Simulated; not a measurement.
Computed with an electronic-structure code, DFT PBE, scalar-relativistic, plane waves, PAW. All cells share a 420 eV cutoff and Γ-centred k meshes spaced at most about 0.3 Å⁻¹ (about 0.25 or finer for metals, 2π included). No spin polarisation.

All energies are static (0 K, no zero-point motion).

Two relaxed structures of Mo₅W:

A.

```
CELL_PARAMETERS angstrom
3.16414 0.00000 0.00000
0.00000 3.16414 0.00000
0.00000 0.00000 9.49516
ATOMIC_POSITIONS crystal
Mo 0.00000 0.00000 0.66608
Mo 0.50000 0.50000 0.83288
Mo 0.50000 0.50000 0.16712
Mo 0.00000 0.00000 0.33392
Mo 0.50000 0.50000 0.50000
W 0.00000 0.00000 0.00000
```

B.

```
CELL_PARAMETERS angstrom
3.00499 0.00000 0.00000
-1.50250 2.60240 0.00000
0.00000 0.00000 12.49350
ATOMIC_POSITIONS crystal
Mo 0.33333 0.66667 0.83438
Mo 0.00000 0.00000 0.00000
Mo 0.66667 0.33333 0.16562
Mo 0.33333 0.66667 0.33199
Mo 0.66667 0.33333 0.66801
W 0.00000 0.00000 0.50000
```

Question: Which is lower in energy, and by how much?

Answer: A is lower, by 0.38 eV/atom. A has Mo and W ordered on bcc sites, space group P4/mmm (No. 123), 15.8 Å³/atom and no gap on its mesh; B has Mo and W ordered on fcc sites, space group P-3m1 (No. 164), 16.3 Å³/atom and no gap. Counting all near atoms (those within 1.25 times the shortest distance at each site; a plus sign parts nearer from farther groups), A has Mo 8+6, W 8+6 and B has Mo 6+6, W 6+6. In A, around Mo on a site of symmetry 4mm lie 8 Mo at 2.74 Å, 5 Mo at 3.15–3.16 Å and 1 W at 3.17 Å; Mo on a second site of symmetry 4mm has 4 Mo at 2.74 Å, 4 W at 2.74 Å and 6 Mo at 3.16–3.17 Å; around W lie 8 Mo at 2.74 Å, 4 W at 3.16 Å and 2 Mo at 3.17 Å; 1 more site not described. In B, Mo on a site of symmetry 3m is surrounded by 6 Mo at 2.70–2.71 Å and 6 Mo at 3.00 Å; around Mo on a site of symmetry -3m lie 6 Mo at 2.70 Å and 6 Mo at 3.00 Å; W is surrounded by 6 Mo at 2.72 Å and 6 W at 3.00 Å; 1 more site not described. Both come from invented guesses. Checks on A: no imaginary mode on a 2×2×1 q mesh.

These runs have no spin–orbit coupling, which can matter for W. Cells relaxed within their symmetry can be saddle points.
